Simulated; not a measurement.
Theory: DFT PBE, scalar-relativistic, plane waves, PAW. Settings: cutoff 420 eV, Γ-centred meshes spaced at most about 0.3 Å⁻¹, and about 0.25 Å⁻¹ or finer for metals (2π included), Gaussian smearing. No spin polarisation in the final relaxations.

Temperature and zero-point effects are left out.

Two forms of WCl₂ were relaxed alike.

A.

```cif
data_structure
_symmetry_space_group_name_H-M 'P6/mmm'
_symmetry_Int_Tables_number 191
_cell_length_a 4.5613
_cell_length_b 4.5613
_cell_length_c 2.9199
_cell_angle_alpha 90.000
_cell_angle_beta 90.000
_cell_angle_gamma 120.000
_cell_volume 52.61
loop_
_atom_site_label
_atom_site_type_symbol
_atom_site_symmetry_multiplicity
_atom_site_Wyckoff_symbol
_atom_site_fract_x
_atom_site_fract_y
_atom_site_fract_z
_atom_site_occupancy
W1 W 1 b 0.00000 0.00000 0.50000 1
Cl1 Cl 2 d 0.33333 0.66667 0.50000 1
```

B.

```cif
data_structure
_symmetry_space_group_name_H-M 'P4/mmm'
_symmetry_Int_Tables_number 123
_cell_length_a 3.6078
_cell_length_b 3.6078
_cell_length_c 4.6295
_cell_angle_alpha 90.000
_cell_angle_beta 90.000
_cell_angle_gamma 90.000
_cell_volume 60.26
loop_
_atom_site_label
_atom_site_type_symbol
_atom_site_symmetry_multiplicity
_atom_site_Wyckoff_symbol
_atom_site_fract_x
_atom_site_fract_y
_atom_site_fract_z
_atom_site_occupancy
W1 W 1 c 0.50000 0.50000 0.00000 1
Cl1 Cl 1 a 0.00000 0.00000 0.00000 1
Cl2 Cl 1 d 0.50000 0.50000 0.50000 1
```

Question: Which would you expect to be lower, and how large is the difference?

Answer: B is lower, by 191 meV/atom. A has space group P6/mmm (No. 191), 17.5 Å³/atom and no gap on its mesh; B has space group P4/mmm (No. 123), 20.1 Å³/atom and no gap. Counting Cl atoms around W (those within 1.25 times the shortest such distance or 1.15 times the sum of covalent radii; a plus sign parts nearer from farther groups), A has W 6 and B has W 2+4. The lower one is the more open, so pressure narrows the difference. Even the lower one lies +0.41 eV/atom against the reference forms of the elements (uncorrected), so neither is stable at this level. In A, W has 6 Cl at 2.63 Å and 2 W at 2.92 Å; around Cl lie 3 W at 2.63 Å, 3 Cl at 2.63 Å and 2 Cl at 2.92 Å. In B, W has 2 Cl at 2.31 Å and 4 Cl at 2.55 Å; Cl on its first site is surrounded by 4 W at 2.55 Å; Cl on its second site has 2 W at 2.31 Å. Both come from invented guesses.

These runs have no spin–orbit coupling, which can matter for W. A magnetic state wasn't ruled out in cells without spin, among them P6/mmm, P4/mmm. Cells relaxed within their symmetry can be saddle points.

Of two of the runs behind this (PBE cell relaxation; inputs of 3 atoms), the shorter took 22 s of wall time and the longer 35 s, on one thread of Intel Xeon 6975P-C (Granite Rapids). Launch command: `dft run input.yaml --threads 1 --pin off --max-ram 2560MiB --backend cpu --events-out ev --progress --plain --runs-dir out`. The hosts were shared, so the times are rough. The program was a development build.
